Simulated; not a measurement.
## Structure search for GaB2As2

These are results of DFT PBE, scalar-relativistic, plane waves, PAW, not measurements. Settings: cutoff 420 eV, Γ-centred meshes spaced at most about 0.3 Å⁻¹, and about 0.25 Å⁻¹ or finer for metals (2π included), Gaussian smearing. No spin polarisation.

Energies over the elements count from the elements' standard structures at the same level, with no fitted energy shifts.

All energies are static (0 K, no zero-point motion). Larger cells and other orderings weren't all tried, so the list isn't exhaustive. No dispersion correction is applied, so the spacing and binding between layers, chains or molecules are poorly described (P-3m1, P4/mmm at 15.3 Å³/atom), and this can change margins and order among such cells. In P-3m1, I4/mmm, P4/mmm at 15.3 Å³/atom, P4/mmm at 15.8 Å³/atom an odd number of electrons in the primitive cell allows no gap without spin; a larger cell or a magnetic state could open one. The reference form of As is held partly by dispersion forces, which this level lacks.

Invented guesses were relaxed alike, and ends that match in structure were merged. ΔE counts from the first row. Coordination counts As atoms around B and Ga (those within 1.25 times the shortest such distance or 1.15 times the sum of covalent radii, 1.27 where that leaves under three; the shortest distance is added where it exceeds 1.18 times the sum of covalent radii). The ends were matched against large subsets of the Crystallography Open Database and the Materials Project, so a missing match doesn't prove that a structure is unreported.

```json
{"#": "1", "reached from": "CaBe2As2 type (P-3m1)", "type and space group": "P-3m1 (No. 164)", "atoms": "5", "Å³/atom": "17.9", "coordination": "Ga 6 from 3.4 Å, B 3", "ΔE (meV/atom)": "0", "gap on mesh (eV)": "0.00", "in databases": "no match"}
{"#": "2", "reached from": "YSi2Ir2 type (I4/mmm)", "type and space group": "I4/mmm (No. 139)", "atoms": "5", "Å³/atom": "13.9", "coordination": "Ga 8 from 2.9 Å, B 4", "ΔE (meV/atom)": "271", "gap on mesh (eV)": "0.00", "in databases": "no match"}
{"#": "3", "reached from": "random cell", "type and space group": "P4/mmm (No. 123)", "atoms": "5", "Å³/atom": "15.3", "coordination": "Ga 8 from 3.4 Å, B 4", "ΔE (meV/atom)": "301", "gap on mesh (eV)": "0.00", "in databases": "no match"}
{"#": "4", "reached from": "random cell", "type and space group": "P4/mmm (No. 123)", "atoms": "5", "Å³/atom": "15.8", "coordination": "Ga 8 from 3.1 Å, B 2", "ΔE (meV/atom)": "620", "gap on mesh (eV)": "0.00", "in databases": "no match"}
```

The lowest: Space group P-3m1 (No. 164), trigonal, a = 3.366 Å, c = 9.117 Å. Ga is surrounded by 6 B at 2.97 Å, 6 Ga at 3.37 Å and 6 As at 3.37 Å; around B lie 3 As at 2.01 Å and 3 Ga at 2.97 Å; As is surrounded by 3 B at 2.01 Å, 6 As at 3.37 Å and 3 Ga at 3.37 Å. Its energy over the elements is +0.37 eV/atom. A positive value: parting into the elements would lower its energy. An observed structure of this formula, if there is one, may be missing.

```cif
data_structure
_symmetry_space_group_name_H-M 'P-3m1'
_symmetry_Int_Tables_number 164
_cell_length_a 3.3656
_cell_length_b 3.3656
_cell_length_c 9.1171
_cell_angle_alpha 90.000
_cell_angle_beta 90.000
_cell_angle_gamma 120.000
_cell_volume 89.43
loop_
_atom_site_label
_atom_site_type_symbol
_atom_site_symmetry_multiplicity
_atom_site_Wyckoff_symbol
_atom_site_fract_x
_atom_site_fract_y
_atom_site_fract_z
_atom_site_occupancy
Ga1 Ga 1 a 0.00000 0.00000 0.00000 1
B1 B 2 d 0.66667 0.33333 0.24631 1
As1 As 2 d 0.66667 0.33333 0.69806 1
```

The second: Space group I4/mmm (No. 139), tetragonal, a = 4.261 Å, c = 7.679 Å. Ga has 8 As at 2.87 Å and 10 B at 2.97–3.14 Å; around B lie 1 B at 1.75 Å, 4 As at 2.37 Å and 5 Ga at 2.97–3.14 Å; As has 4 B at 2.37 Å and 4 Ga at 2.87 Å. The shortest distance is 2.01 Å (B–As) in the first and 1.75 Å (B–B) in the second. The second holds B–B pairs (shortest 1.75 Å); in the first the shortest B–B distance is 3.37 Å. Cells relaxed within their symmetry can be saddle points.

```cif
data_structure
_symmetry_space_group_name_H-M 'P 1'
_symmetry_Int_Tables_number 1
_cell_length_a 4.8805
_cell_length_b 4.8805
_cell_length_c 4.8805
_cell_angle_alpha 128.240
_cell_angle_beta 128.240
_cell_angle_gamma 76.236
_cell_volume 69.70
loop_
_atom_site_label
_atom_site_type_symbol
_atom_site_fract_x
_atom_site_fract_y
_atom_site_fract_z
_atom_site_occupancy
Ga1 Ga 0.00000 0.00000 0.00000 1
B1 B 0.38613 0.38613 0.00000 1
B2 B 0.61387 0.61387 0.00000 1
As1 As 0.75000 0.25000 0.50000 1
As2 As 0.25000 0.75000 0.50000 1
```

Some structure types and database cells were kept out of the candidates from the start, so a known form may be missing.
